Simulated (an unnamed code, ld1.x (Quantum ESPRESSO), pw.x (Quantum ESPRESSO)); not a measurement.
# Equation-of-state test of one TM potential (Mo (Z = 42))

Mo, norm-conserving Troullier–Martins (Kleinman–Bylander form), made with ld1.x (Quantum ESPRESSO) 7.5 (LDA (PW92), scalar-relativistic). Core [Kr], reference 4d5 5s1 5p0. Waves: 5s (bound): rc 3.00 bohr; 5p (bound, empty): rc 4.05 bohr; 4d (bound): rc 2.35 bohr. Local part: all-electron potential smoothed inside 2.00 bohr (lloc = -2). Core correction: a·sin(br)/r model core, default radius (core density twice the valence density).

Atomic tests: cutoffs needed: 35 Ry and 40 Ry (the cutoffs (Ry, on a coarse ladder) from which the occupation-weighted sum of valence levels, in a spherical-Bessel basis at the reference potential, stays within 10 and 1 mRy of its value at 400 Ry); ghost test: no extra level below or beside the all-electron valence levels (s, p, d, f tested) (spherical-Bessel basis up to 400 Ry, 20 bohr box); configuration tests: 2 of 9 tests not solved or not reliable.

Crystal test: bcc Mo in pw.x 7.5, no spin, 15³ k-points, Fermi–Dirac smearing 0.01 Ry, cutoffs 50/200 Ry. The reference is all-electron LAPW (unnamed code) with the same functional, mesh and smearing; V0 and B0 come from Birch–Murnaghan fits to the pressures at five volumes. Errors are pseudo minus all-electron; Δ is the rms difference of the E(V) curves that follow from these fits, minima aligned, over ±6 % about the mean V0. Mesh and smearing are coarse, so the numbers serve the comparison and aren't converged zero-temperature values; the lattice is a test structure that the element need not adopt.

All-electron: a0 = 3.113 Å (V0 = 15.08 Å³/atom), B0 = 291.6 GPa.

Problem. How far does the potential miss the all-electron equation of state?

Solution. mean pressure error (GPa): -7.22; a0 (Å): 3.086; a0 error (%): -0.87; B0 error (%): -1.8; Δ (meV/atom): 24.7. The largest radius (4.05 bohr) exceeds half the bond length (2.55 bohr), so the spheres overlap, which is one possible source of error among others. This is a poor potential for the solid. Atomic configuration tests: 2 of 9 tests not solved or not reliable. The logarithmic derivative shows an extra or strongly shifted pseudo pole above the reference energy (s near 0.14 Ry, p near 1.52 Ry).

```tsv
V (Å³/atom)	P all-electron (GPa)	P pseudo (GPa)
14.314	16.92	7.85
14.690	8.05	0.03
15.067	0.24	-6.87
15.444	-6.63	-12.94
15.820	-12.67	-18.27
```

Problem. At the middle volume, how do free energy and pressure move when the wave cutoff is lowered (ecutrho kept at four times it)?

Solution.

```json
{"cutoff (Ry)": "22", "shift of F (meV/atom)": "+1790.6", "shift of P (GPa)": "-75.11"}
{"cutoff (Ry)": "30", "shift of F (meV/atom)": "+126.8", "shift of P (GPa)": "-10.16"}
{"cutoff (Ry)": "40", "shift of F (meV/atom)": "+1.1", "shift of P (GPa)": "-0.04"}
```

Input at the middle volume:

```
&control
  calculation='scf', prefix='x', pseudo_dir='./', outdir='./tmp', tstress=.true., disk_io='none'
/
&system
  ibrav=0, nat=1, ntyp=1, ecutwfc=50, ecutrho=200, nbnd=10,
  occupations='smearing', smearing='fd', degauss=0.01
/
&electrons
  conv_thr=1e-09, mixing_beta=0.4, electron_maxstep=70
/
ATOMIC_SPECIES
Mo 1.0 Mo.UPF
CELL_PARAMETERS angstrom
  -1.55592598 1.55592598 1.55592598
  1.55592598 -1.55592598 1.55592598
  1.55592598 1.55592598 -1.55592598
ATOMIC_POSITIONS crystal
Mo 0.0000 0.0000 0.0000
K_POINTS automatic
15 15 15 0 0 0
```

```bash
pw.x < Mo.scf.in > Mo.scf.out
```

Lines of the output:

```
Message from routine setup:
     using ibrav=0 with symmetry is DISCOURAGED, use correct ibrav instead
     lattice parameter (alat)  =       5.0927  a.u.
     unit-cell volume          =     101.6772 (a.u.)^3
     number of electrons       =         6.00
     number of Kohn-Sham states=           10
     kinetic-energy cutoff     =      50.0000  Ry
     charge density cutoff     =     200.0000  Ry
     scf convergence threshold =      1.0E-09
     Exchange-correlation= PW
     number of k points=   120  Fermi-Dirac smearing, width (Ry)=  0.0100
     iteration #  1     ecut=    50.00 Ry     beta= 0.40
     total energy              =     -25.81630293 Ry
     estimated scf accuracy    <       0.14424089 Ry
     iteration #  2     ecut=    50.00 Ry     beta= 0.40
     total energy              =     -25.81708489 Ry
     estimated scf accuracy    <       0.01719363 Ry
     iteration #  3     ecut=    50.00 Ry     beta= 0.40
     total energy              =     -25.82103746 Ry
     estimated scf accuracy    <       0.00032930 Ry
     iteration #  4     ecut=    50.00 Ry     beta= 0.40
     total energy              =     -25.82106671 Ry
     estimated scf accuracy    <       0.00012681 Ry
     iteration #  5     ecut=    50.00 Ry     beta= 0.40
     total energy              =     -25.82108924 Ry
     estimated scf accuracy    <       0.00000047 Ry
     iteration #  6     ecut=    50.00 Ry     beta= 0.40
     total energy              =     -25.82108958 Ry
     estimated scf accuracy    <       0.00000006 Ry
     iteration #  7     ecut=    50.00 Ry     beta= 0.40
     total energy              =     -25.82108960 Ry
     estimated scf accuracy    <          3.4E-09 Ry
     iteration #  8     ecut=    50.00 Ry     beta= 0.40
     total energy              =     -25.82108960 Ry
     estimated scf accuracy    <          2.8E-09 Ry
     iteration #  9     ecut=    50.00 Ry     beta= 0.40
     total energy              =     -25.82108960 Ry
     estimated scf accuracy    <          5.1E-09 Ry
     iteration # 10     ecut=    50.00 Ry     beta= 0.40
     the Fermi energy is    14.4611 ev
!    total energy              =     -25.82108960 Ry
     estimated scf accuracy    <          2.5E-10 Ry
     smearing contrib. (-TS)   =      -0.00320819 Ry
     The total energy is F=E-TS. E is the sum of the following terms:
     one-electron contribution =      11.30888399 Ry
     hartree contribution      =       0.32648211 Ry
     xc contribution           =     -15.17430245 Ry
     ewald contribution        =     -22.27894506 Ry
     convergence has been achieved in  10 iterations
          total   stress  (Ry/bohr**3)                   (kbar)     P=      -68.71
     Message from routine punch:
     Nothing written, as per user request (disk_io='none')
```

The run at the middle volume (120 k-points, 10 iterations) took about 9.8 s on one core of a shared host (Neoverse-V1, 64 threads, 503 GiB, load 15).
